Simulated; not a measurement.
Input and output of a field-response calculation (clamped ions) on YOF, PbFCl type (a plane-wave code, PBE). The cell was relaxed beforehand with r2SCAN.

```yaml
crystal:
  lattice:
    - [3.8659754526, 0.0, 0.0]
    - [0.0, 3.8659754526, 0.0]
    - [0.0, 0.0, 5.4952158659]
  atoms:
    - { symbol: O, position: [0.5, 0.5, 0.0] }
    - { symbol: O, position: [0.0, 0.0, 0.0] }
    - { symbol: "Y", position: [0.5, 0.0, 0.8029226463] }
    - { symbol: "Y", position: [0.0, 0.5, 0.1970773537] }
    - { symbol: F, position: [0.5, 0.0, 0.4011748608] }
    - { symbol: F, position: [0.0, 0.5, 0.5988251392] }
kpoints:
  mp_grid: { grid: [6, 6, 4] }
hamiltonian:
  xc: pbe
scf:
  occupations: { method: fixed }
dielectric: {}
```

Some lines of the output have been replaced by numbered gaps.
```
Functional definition: PBE
Crystal: 6 atoms, lattice volume = 82.130 Å³
Basis set: ecut = 420 eV, 1627 PW (Γ)
Bands: 30, of which v1, the nominal top of the filled ones, is band 24 counted from 1 (23 counted from 0)
Symmetry: 16 space group operations
k-points: 56 of 144 (irreducible under 2 space group operations, time reversal used)
Free energy (F): -10461.145778 eV
Fermi energy:    7.582544 eV
--- Dielectric response (ions clamped): 2 representative field directions + reference, on 56 of 144 k-points ---
  ε∞ (high-frequency dielectric tensor):
[1]
  Born effective charges Z* (e; rows j = field, columns β = displacement):
    site 0:
[2]
    site 1:
[3]
    site 2:
[4]
    site 3:
[5]
    site 4:
[6]
    site 5:
[7]
```

Question: Give the withheld lines. They hold ε∞ (with the ionic part, where printed), the Born charges.

Answer:
```
[1]
        3.499530     0.000000     0.000000
        0.000000     3.499530     0.000000
        0.000000     0.000000     3.135766
[2]
        -2.64245    0.00000    0.00000
         0.00000   -2.64245    0.00000
         0.00000    0.00000   -1.53596
[3]
        -2.64245    0.00000    0.00000
         0.00000   -2.64245    0.00000
         0.00000    0.00000   -1.53596
[4]
         3.72622    0.00000    0.00000
         0.00000    3.72622    0.00000
         0.00000    0.00000    3.37249
[5]
         3.72622    0.00000    0.00000
         0.00000    3.72622    0.00000
         0.00000    0.00000    3.37249
[6]
        -1.08377    0.00000    0.00000
         0.00000   -1.08377    0.00000
         0.00000    0.00000   -1.83653
[7]
        -1.08377    0.00000    0.00000
         0.00000   -1.08377    0.00000
         0.00000    0.00000   -1.83653
```

The clamped-ion dielectric constant comes out as 3.50 along x and y, 3.14 along z. Born charges, averaged over directions: O -2.27, Y +3.61, F -1.33 e. The program notes that the ground state's band table doesn't vouch for all the bands that the response reads.

Wall time 60 s on 1 × NVIDIA H100 80GB HBM3 with 2 threads of AMD EPYC 7R13 Processor (Zen 3), with other jobs on the host, load about 2.7 per core; peak host memory 1.6 GiB.

Simulation only: spin-unpolarised, and no claim that this is the phase found in nature.
